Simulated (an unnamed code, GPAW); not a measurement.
# Ga$_{2}$AsP with GLLB-SC from a Python script

These are simulated results from GPAW 26.7.0, not measurements. The cell was built from a prototype and was relaxed with r2SCAN in plane waves (unnamed code). It may be hypothetical. All runs are without spin polarisation.

The symmetry is P3m1 (No. 156, trigonal); a = 3.918 Å, c = 6.459 Å in the conventional setting, 21.47 Å³ an atom. Around P lie 4 Ga at 2.37–2.39 Å; around As lie 4 Ga at 2.42–2.46 Å; around Ga lie 1 P at 2.37 Å and 3 As at 2.42 Å; around Ga lie 3 P at 2.39 Å and 1 As at 2.46 Å.

GLLB-SC is a model potential. Its fundamental gap is the Kohn-Sham gap plus a derivative discontinuity, which the script evaluates at the band edges among the listed k points. Its total energy isn't variational and serves nothing here.

The script, run.py:

```python
import json
from ase import Atoms
from gpaw import GPAW, PW, FermiDirac

atoms = Atoms(['P', 'As', 'Ga', 'Ga'],
              cell=[[3.91839, 0.0, 0.0], [-1.959195, 3.393425, 0.0], [0.0, 0.0, 6.458814]],
              scaled_positions=[[0.666667, 0.333333, -0.000133], [0.333333, 0.666667, 0.498841], [0.666667, 0.333333, 0.632919], [0.333333, 0.666667, 0.118373]],
              pbc=True)
calc = GPAW(mode=PW(400), xc='GLLBSC', kpts={'size': (6, 6, 4), 'gamma': True},
            occupations=FermiDirac(0.02), maxiter=100, legacy_gpaw=True, txt='gpaw.txt')
atoms.calc = calc
res = {'energy': atoms.get_potential_energy(force_consistent=True)}
res['electrons'] = calc.get_number_of_electrons()
res['k'] = calc.get_ibz_k_points().tolist()
res['levels'] = [calc.get_eigenvalues(kpt=i).tolist() for i in range(len(res['k']))]
points = [[0.0, 0.0, 0.0], [0.5, 0.0, 0.0], [0.333333, 0.333333, 0.0], [0.0, 0.0, 0.5], [0.5, 0.0, 0.5], [0.333333, 0.333333, 0.5]]
bands = calc.fixed_density(kpts=points, symmetry='off', nbands=round(res['electrons']) // 2 + 6, convergence={'bands': -2}, txt='bands.txt')
res['points'] = [bands.get_eigenvalues(kpt=i).tolist() for i in range(len(points))]
homo, lumo = bands.get_homo_lumo()
potential = calc.hamiltonian.xc.response.calculate_discontinuity_potential(homo, lumo)
res['discontinuity'] = bands.hamiltonian.xc.response.calculate_discontinuity(potential)
json.dump(res, open('results.json', 'w'))
print('free energy (eV):', round(res['energy'], 5))
```

Command: `python run.py`.

The log gpaw.txt, trimmed of paths, versions and times, then the last line on the terminal. An iter line gives the energy in eV and the logarithms of the changes of orbitals (plane waves alone) and density (c: converged):

```
___ ___ ___ _ _ _
 |   |   |_  | | | |

 | | | | | . | | | |

 |__ |  _|___|_____|  26.7.0
 |___|_|

Input parameters:
  kpts: {gamma: True,
         size: (6, 6, 4)}
  maxiter: 100
  mode: {ecut: 400.0,
         name: pw}
  occupations: {fixmagmom: False,
                name: fermi-dirac,
                width: 0.02}
  xc: GLLBSC

System changes: positions, numbers, cell, pbc, initial_charges, initial_magmoms

Initialize ...

species:
  P:
    name:    Phosphorus
    Z:       15.0
    valence: 5
    core:    10
    charge:  0.0  # [|e|]
    compensation charges:
      type: gauss
      rc: 0.30  # [Å]
      lmax: 2
    cutoffs:
      filter: 1.69  # [Å]
      core: 1.81  # [Å]
    projectors
    | kind |    occ | energy [eV] | rcut [Å] |

    |------|--------|-------------|----------|

    |   3s |  2.000 |     -16.108 |    0.953 |

    |   3p |  3.000 |      -7.835 |    0.953 |

    |    s |        |      11.103 |    0.953 |

    |    p |        |      19.376 |    0.953 |

    |    d |        |       0.000 |    0.953 |

    Using partial waves for P as LCAO basis

  As:
    name:    Arsenic
    Z:       33.0
    valence: 5
    core:    28
    charge:  0.0  # [|e|]
    compensation charges:
      type: gauss
      rc: 0.33  # [Å]
      lmax: 2
    cutoffs:
      filter: 1.87  # [Å]
      core: 2.96  # [Å]
    projectors
    | kind |    occ | energy [eV] | rcut [Å] |

    |------|--------|-------------|----------|

    |   4s |  2.000 |     -16.478 |    1.058 |

    |   4p |  3.000 |      -7.456 |    1.058 |

    |    s |        |      10.734 |    1.058 |

    |    p |        |      19.755 |    1.058 |

    |    d |        |       0.000 |    1.058 |

    Using partial waves for As as LCAO basis

  Ga:
    name:    Gallium
    Z:       31.0
    valence: 3
    core:    28
    charge:  0.0  # [|e|]
    compensation charges:
      type: gauss
      rc: 0.37  # [Å]
      lmax: 2
    cutoffs:
      filter: 2.06  # [Å]
      core: 4.02  # [Å]
    projectors
    | kind |    occ | energy [eV] | rcut [Å] |

    |------|--------|-------------|----------|

    |   4s |  2.000 |      -9.380 |    1.164 |

    |   4p |  1.000 |      -3.146 |    1.164 |

    |    s |        |      17.831 |    1.164 |

    |    p |        |      24.065 |    1.164 |

    |    d |        |       0.000 |    1.164 |

    Using partial waves for Ga as LCAO basis

Reference energy: -176432.709540  # eV

Spin-paired calculation

Convergence criteria:
 Maximum [total energy] change in last 3 cyles: 0.0005 eV / valence electron
 Maximum integral of absolute [dens]ity change: 0.0001 electrons / valence electron
 Maximum integral of absolute [eigenst]ate change: 4e-08 eV^2 / valence electron
 Maximum number of scf [iter]ations: 100
 (Square brackets indicate name in SCF output, whereas a 'c' in
 the SCF output indicates the quantity has converged.)

Symmetries present (total): 1

  ( 1  0  0)
  ( 0  1  0)
  ( 0  0  1)

144 k-points: 6 x 6 x 4 Monkhorst-Pack grid + [1/12,1/12,1/8]
76 k-points in the irreducible part of the Brillouin zone
       k-points in crystal coordinates                weights
   0:     0.00000000    0.00000000    0.00000000          1/144
   1:     0.00000000    0.00000000    0.25000000          2/144
   2:     0.00000000    0.00000000    0.50000000          1/144
   3:     0.00000000    0.16666667   -0.25000000          2/144
   4:     0.00000000    0.16666667    0.00000000          2/144
   5:     0.00000000    0.16666667    0.25000000          2/144
   6:     0.00000000    0.16666667    0.50000000          2/144
   7:     0.00000000    0.33333333   -0.25000000          2/144
   8:     0.00000000    0.33333333    0.00000000          2/144
   9:     0.00000000    0.33333333    0.25000000          2/144
          ...
  75:     0.50000000    0.50000000    0.50000000          1/144

Wave functions: Plane wave expansion
  Cutoff energy: 400.000 eV
  Number of coefficients (min, max): 1536, 1578
  Pulay-stress correction: 0.000000 eV/Ang^3 (de/decut=0.000000)
  Using FFTW library
  ScaLapack parameters: grid=1x1, blocksize=None
  Wavefunction extrapolation:
    Improved wavefunction reuse through dual PAW basis

Occupation numbers: Fermi-Dirac:
  width: 0.0200  # eV

Eigensolver
   Davidson(niter=2)

Densities:
  Coarse grid: 20*20*30 grid
  Fine grid: 40*40*60 grid
  Total Charge: 0.000000

Density mixing:
  Method: separate
  Backend: msr1
  Linear mixing parameter: 0.05
  old densities: 10
  Width of damping distribution: 1.1
  Damping of long wavelength oscillations: 20

Hamiltonian:
  XC and Coulomb potentials evaluated on a 40*40*60 grid
  Using the GLLBSC Exchange-Correlation functional
  External potential:
    NoExternalPotential

XC parameters: GLLBSC functional being used consists of
  -----------------------------------------------------------------------
  | Weight | Module     | Description                                   |

  -----------------------------------------------------------------------
  |  1.000 | SCREENING  | GGA_X_PBE_SOL with 2 nearest neighbor stencil |

  |  1.000 | RESPONSE   | eps=0.0500 eV                                 |

  |  1.000 | XC         | GGA_C_PBE_SOL with 2 nearest neighbor stencil |

  -----------------------------------------------------------------------

Total number of cores used: 1

Number of atoms: 4
Number of atomic orbitals: 16
Number of bands in calculation: 14
Number of valence electrons: 16
Bands to converge: occupied

... initialized

Initializing position-dependent things.

Density initialized from atomic densities
Creating initial wave functions:
  14 bands from LCAO basis set
Positions:
   0 P      1.959197    1.131141   -0.000859    ( 0.0000,  0.0000,  0.0000)
   1 As    -0.000002    2.262284    3.221921    ( 0.0000,  0.0000,  0.0000)
   2 Ga     1.959197    1.131141    4.087906    ( 0.0000,  0.0000,  0.0000)
   3 Ga    -0.000002    2.262284    0.764549    ( 0.0000,  0.0000,  0.0000)

Unit cell:
           periodic     x           y           z      points  spacing
  1. axis:    yes    3.918390    0.000000    0.000000    20     0.1697
  2. axis:    yes   -1.959195    3.393425    0.000000    20     0.1697
  3. axis:    yes    0.000000    0.000000    6.458814    30     0.2153

  Lengths:   3.918390   3.918390   6.458814
  Angles:   90.000000  90.000000 120.000002

Effective grid spacing dv^(1/3) = 0.1927

iter:   1   -17.895675
iter:   2   -18.689145   -1.21  -0.75
iter:   3   -18.047242   -1.40  -0.76
iter:   4   -18.247039   -1.92  -1.15
iter:   5   -18.358815   -2.90  -1.20
iter:   6   -18.450779   -3.76  -1.42
iter:   7   -18.434318   -4.02  -1.53
iter:   8   -18.436861   -3.10  -1.60
iter:   9   -18.434146c  -4.14  -2.42
iter:  10   -18.421642   -4.84  -2.58
iter:  11   -18.418762   -5.49  -2.89
iter:  12   -18.418948c  -6.00  -3.44
iter:  13   -18.418482c  -6.73  -3.84
iter:  14   -18.418681c  -7.31  -4.05c
iter:  15   -18.418581c  -8.17c -4.61c

Converged after 15 iterations.

Energy contributions relative to reference atoms: (reference = -176432.709540)

Kinetic:        +78.392716
Potential:      -69.835248
External:        +0.000000
XC:             -27.350851
Entropy (-ST):   -0.000000
Local:           +0.374802
SIC:             +0.000000
--------------------------
Free energy:    -18.418581
Extrapolated:   -18.418581

GLLBSC response reference energy: 4.42958 eV (from HOMO)

Showing only first 2 kpts
 Kpt  Band  Eigenvalues  Occupancy
  0     6      4.42961    2.00000
  0     7      4.42966    2.00000
  0     8      5.58906    0.00000
  0     9      5.82138    0.00000

  1     6      4.23187    2.00000
  1     7      4.23189    2.00000
  1     8      5.78385    0.00000
  1     9      6.84220    0.00000

Fermi level: 5.19086

Gap: 1.159 eV
Transition (v -> c):
  (s=0, k=0, n=7, [0.00, 0.00, 0.00]) -> (s=0, k=0, n=8, [0.00, 0.00, 0.00])
No difference between direct/indirect transitions

free energy (eV): -18.41858
```

The gap in the log is over the mesh alone; results.json adds the listed points. GLLB-SC gives a gap of 1.58 eV (1.159 eV Kohn-Sham over the listed points plus 0.426 eV discontinuity). On the same cell, plane-wave PBE (unnamed code, 12×12×4 k points and the special points) gives a gap of 0.89 eV and r2SCAN a gap of 1.28 eV; on shared hosts these took about 20 and 45 core-seconds on the 4-atom cell. Semilocal gaps usually lie below measured ones.

The runs are scalar-relativistic, without spin-orbit coupling.
